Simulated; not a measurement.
Sb, DFT, r2SCAN, PAW with the program's default frozen-core files, scalar-relativistic, run on 1 thread of Arm Neoverse V2 on a shared host.

The structure comes from a relaxation in the same program, started in the diamond type. Whether it is a known phase or the ground state wasn't checked. The listed cell was then made from it by scaling, straining or moving an atom.

Command: `dft run input.yaml --threads 1 --pin off --max-ram 2048MiB --backend cpu --events-out ev --progress --plain --runs-dir out`

```yaml
crystal:
  lattice:
    - [0.0, 3.5405167084, 3.5405167084]
    - [3.5405167084, 0.0, 3.5405167084]
    - [3.5405167084, 3.5405167084, 0.0]
  atoms:
    - { symbol: Sb, position: [0.0, 0.0, 0.0] }
    - { symbol: Sb, position: [0.25, 0.25, 0.25] }
kpoints:
  mp_grid: { grid: [10, 10, 10] }
scf:
  occupations: { method: fermi_dirac, width: 0.05 }
hamiltonian:
  xc: r2scan
  pseudopotentials: { kind: paw }
output:
  forces: true
  stress: true
  eigenvalues: true
  efg: { contact_densities: true }
```

Question: How large is the problem that the program sets up?

Answer: 47 irreducible k-points, 2229 plane waves at Γ, 19 bands.

Question: Estimate the wall time.

Answer: 11 s of wall time for 6 SCF iterations. Times on shared machines scatter by tens of per cent.

Question: And the same cell and mesh by full-potential LAPW, asked for forces, stress, eigenvalues, on the same hardware?

Answer: 16 s.
